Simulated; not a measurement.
SnBrCl3, before and after

The guess for SnBrCl3 was proposed by analogy with related compounds (R3m, No. 160). Its size is a guess.

start.cif

```cif
data_structure
_symmetry_space_group_name_H-M 'R3m:H'
_symmetry_Int_Tables_number 160
_cell_length_a 7.3000
_cell_length_b 7.3000
_cell_length_c 9.2000
_cell_angle_alpha 90.000
_cell_angle_beta 90.000
_cell_angle_gamma 120.000
_cell_volume 424.58
loop_
_atom_site_label
_atom_site_type_symbol
_atom_site_symmetry_multiplicity
_atom_site_Wyckoff_symbol
_atom_site_fract_x
_atom_site_fract_y
_atom_site_fract_z
_atom_site_occupancy
Sn1 Sn 3 a 0.00000 0.00000 0.00000 1
Br1 Br 3 a 0.33333 0.66667 0.40267 1
Cl1 Cl 9 b 0.17000 0.83000 0.08300 1
```

Level of theory: DFT PBE, scalar-relativistic, plane waves, PAW. Cutoff 420 eV, Gaussian smearing, Γ-centred meshes. Cell and atoms relax first on a coarse mesh, the cell is then made exact in the group found at 0.06 to 0.08 Å, and last on a converged mesh; the steps can't lower the symmetry of their start. No spin polarisation.

end.cif

```cif
data_structure
_symmetry_space_group_name_H-M 'R3m:H'
_symmetry_Int_Tables_number 160
_cell_length_a 8.8627
_cell_length_b 8.8627
_cell_length_c 10.6114
_cell_angle_alpha 90.000
_cell_angle_beta 90.000
_cell_angle_gamma 120.000
_cell_volume 721.83
loop_
_atom_site_label
_atom_site_type_symbol
_atom_site_symmetry_multiplicity
_atom_site_Wyckoff_symbol
_atom_site_fract_x
_atom_site_fract_y
_atom_site_fract_z
_atom_site_occupancy
Sn1 Sn 3 a 0.00000 0.00000 0.99787 1
Br1 Br 3 a 0.00000 0.00000 0.76566 1
Cl1 Cl 9 b 0.80869 0.19131 0.40716 1
```

The symmetry stays R3m (No. 160). The volume per atom grows by 70.0 %, from 28.3 to 48.1 Å³. The shortest distance goes from 2.28 Å (Sn–Cl) to 2.32 Å (Sn–Cl).

```json
{"Volume per atom": "48.1 Å³", "Density": "2.1 g/cm³", "Formation energy": "−0.907 eV/atom", "Gap on the 6×6×6 mesh of the 5-atom cell": "3.06 eV"}
```

The zero of energy is the elements' standard structures at the same level (Cl₂ as a molecule); no fitted shifts are applied. The references include grey tin and crystalline Br. Whether it is stable depends on the other phases of the system, which aren't compared here.

The last run used Gaussian smearing of 0.02 eV. Weakly bound directions are ill-defined at this level, which has no dispersion term. Kohn–Sham gaps at this level usually fall short of measured ones. The reference form of Br is held partly by dispersion forces, which this level lacks. A structure relaxed within its symmetry needn't be a true minimum.

Timing: 3 of the runs behind this (PBE cell relaxation; inputs of 5 atoms) took 28 s to 3.5 min of wall time each, on one thread of Intel Xeon at 2.5 GHz (Skylake/Cascade Lake). Launch command: `dft run input.yaml --threads 1 --pin off --max-ram 2560MiB --backend cpu --events-out ev --progress --plain --runs-dir out`. The hosts were shared with other jobs. The program was a development build.
